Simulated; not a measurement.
All numbers below come from an electronic-structure code, DFT PBE, scalar-relativistic, plane waves, PAW. All cells share a 420 eV cutoff and Γ-centred k meshes spaced at most about 0.3 Å⁻¹ (about 0.25 or finer for metals, 2π included). No spin polarisation.

Temperature and zero-point effects are left out.

Compare these two cells of Ta2CN4, each relaxed at this level.

1.

```
Ta C N
1.0
     3.52214    0.00000    0.00000
    -1.76107    3.05026    0.00000
     0.00000    0.00000    7.69710
Ta C N
2 1 4
Direct
  0.33333 0.66667 0.15014
  0.66667 0.33333 0.84986
  0.00000 0.00000 0.50000
  0.00000 0.00000 0.33951
  0.00000 0.00000 0.66049
  0.66667 0.33333 0.12350
  0.33333 0.66667 0.87650
```

2.

```
Ta C N
1.0
     0.00000    4.04393    4.04393
     4.04393    0.00000    4.04393
     4.04393    4.04393    0.00000
Ta C N
4 2 8
Direct
  0.62500 0.12500 0.12500
  0.12500 0.12500 0.62500
  0.12500 0.62500 0.12500
  0.12500 0.12500 0.12500
  0.50000 0.50000 0.50000
  0.75000 0.75000 0.75000
  0.39101 0.39101 0.82696
  0.39101 0.82696 0.39101
  0.82696 0.39101 0.39101
  0.39101 0.39101 0.39101
  0.85899 0.85899 0.42304
  0.85899 0.42304 0.85899
  0.85899 0.85899 0.85899
  0.42304 0.85899 0.85899
```

Question: Which form is favoured at zero pressure, and by what margin per atom?

Answer: Cell 1 is lower, by 165 meV/atom. Cell 1 has space group P-3m1 (No. 164), 11.8 Å³/atom and no gap on its mesh; cell 2 has space group Fd-3m (No. 227), 9.4 Å³/atom and no gap. Counting N atoms around C and Ta (those within 1.25 times the shortest such distance or 1.15 times the sum of covalent radii, 1.27 where that leaves under three; a plus sign parts nearer from farther groups), cell 1 has Ta 4+3, C 2 and cell 2 has Ta 6, C 4. The lower one is the more open, so pressure narrows the difference. Both come from invented guesses. The lowest form computed isn't among them: it has space group Immm (No. 71), 13.3 Å³/atom and lies 140 meV/atom below the best shown.

Spin–orbit coupling, which can matter for Ta, is left out. Cells relaxed within their symmetry can be saddle points. Some structure types and database cells were kept out of the candidates from the start, so a known form may be missing.
